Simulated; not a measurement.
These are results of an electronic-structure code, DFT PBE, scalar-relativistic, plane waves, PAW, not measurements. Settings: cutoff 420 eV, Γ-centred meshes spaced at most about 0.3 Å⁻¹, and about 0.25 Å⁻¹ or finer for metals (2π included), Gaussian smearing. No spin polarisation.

All energies are static (0 K, no zero-point motion).

Two forms of Si4C were relaxed alike.

1.

```cif
data_structure
_symmetry_space_group_name_H-M 'I4_1/amd:1'
_symmetry_Int_Tables_number 141
_cell_length_a 3.5348
_cell_length_b 3.5348
_cell_length_c 25.5383
_cell_angle_alpha 90.000
_cell_angle_beta 90.000
_cell_angle_gamma 90.000
_cell_volume 319.09
loop_
_atom_site_label
_atom_site_type_symbol
_atom_site_symmetry_multiplicity
_atom_site_Wyckoff_symbol
_atom_site_fract_x
_atom_site_fract_y
_atom_site_fract_z
_atom_site_occupancy
Si1 Si 8 e 0.00000 0.50000 0.03917 1
Si2 Si 8 e 0.50000 0.50000 0.09683 1
C1 C 4 a 0.00000 0.50000 0.25000 1
```

2.

```cif
data_structure
_symmetry_space_group_name_H-M 'R3m:H'
_symmetry_Int_Tables_number 160
_cell_length_a 3.5393
_cell_length_b 3.5393
_cell_length_c 44.5798
_cell_angle_alpha 90.000
_cell_angle_beta 90.000
_cell_angle_gamma 120.000
_cell_volume 483.61
loop_
_atom_site_label
_atom_site_type_symbol
_atom_site_symmetry_multiplicity
_atom_site_Wyckoff_symbol
_atom_site_fract_x
_atom_site_fract_y
_atom_site_fract_z
_atom_site_occupancy
Si1 Si 3 a 0.66667 0.33333 0.12259 1
Si2 Si 3 a 0.66667 0.33333 0.17538 1
Si3 Si 3 a 0.00000 0.00000 0.01208 1
Si4 Si 3 a 0.33333 0.66667 0.06755 1
Si5 Si 3 a 0.33333 0.66667 0.27100 1
Si6 Si 3 a 0.33333 0.66667 0.32337 1
Si7 Si 3 a 0.00000 0.00000 0.19686 1
Si8 Si 3 a 0.00000 0.00000 0.24942 1
C1 C 3 a 0.00000 0.00000 0.05503 1
C2 C 3 a 0.33333 0.66667 0.11005 1
```

Question: Which would you expect to be lower, and how large is the difference?

Answer: Cell 1 is lower, by 14 meV/atom. Cell 1 has Si and C ordered on diamond sites, space group I4_1/amd (No. 141), 16.0 Å³/atom and no gap on its mesh; cell 2 has Si and C ordered on diamond sites, space group R3m (No. 160), 16.1 Å³/atom and no gap. Counting Si atoms around C (those within 1.25 times the shortest such distance or 1.15 times the sum of covalent radii; a plus sign parts nearer from farther groups), cell 1 has C 4 and cell 2 has C 1+3. Cell 1 and cell 2 both hold Si–Si nets. Even the lower one lies +0.27 eV/atom against the reference forms of the elements (uncorrected), so neither is stable at this level. In cell 1, Si on its first site has 2 C at 2.03 Å and 2 Si at 2.30 Å; Si on its second site has 4 Si at 2.28–2.30 Å; C is surrounded by 4 Si at 2.03 Å. In cell 2, Si on its first site has 3 C at 2.12 Å and 1 Si at 2.35 Å; Si on its second site has 4 Si at 2.26–2.35 Å; around C on its first site lie 1 Si at 1.91 Å and 3 Si at 2.12 Å; 7 more sites not described. Both come from invented guesses. The lowest form computed isn't among them: it has Si and C ordered on diamond sites, space group I4_1/a (No. 88), 15.9 Å³/atom and lies 172 meV/atom below the best shown.

The k mesh leaves some 4 meV/atom of noise in the energy of each metallic cell. Cells relaxed within their symmetry can be saddle points. Some structure types and database cells were kept out of the candidates from the start, so a known form may be missing.

Both forms pay for the size mismatch between carbon and silicon. The layers share one in-plane lattice, which is too wide for Si–C bonds and too narrow for elemental silicon. Cell 1 spreads the stretch evenly over four Si–C contacts of 2.03 Å, whereas cell 2 keeps one near-normal bond at 1.91 Å and strains three to 2.12 Å. This uneven load probably contributes to its higher energy, though the 14 meV/atom preference is small and also reflects different layer stacking.

The much lower I4_1/a ordering suggests that the arrangement of carbon on the diamond sites matters more than the choice between these two layerings. Yet its gain of 172 meV/atom doesn't offset the +0.27 eV/atom, so it too lies above the elements, in keeping with the known tendency towards silicon plus SiC. The missing gaps are unusual for fourfold-bonded group 14 networks; strain probably narrows them, and PBE's gap underestimation may complete the closure, so real metallicity isn't established.
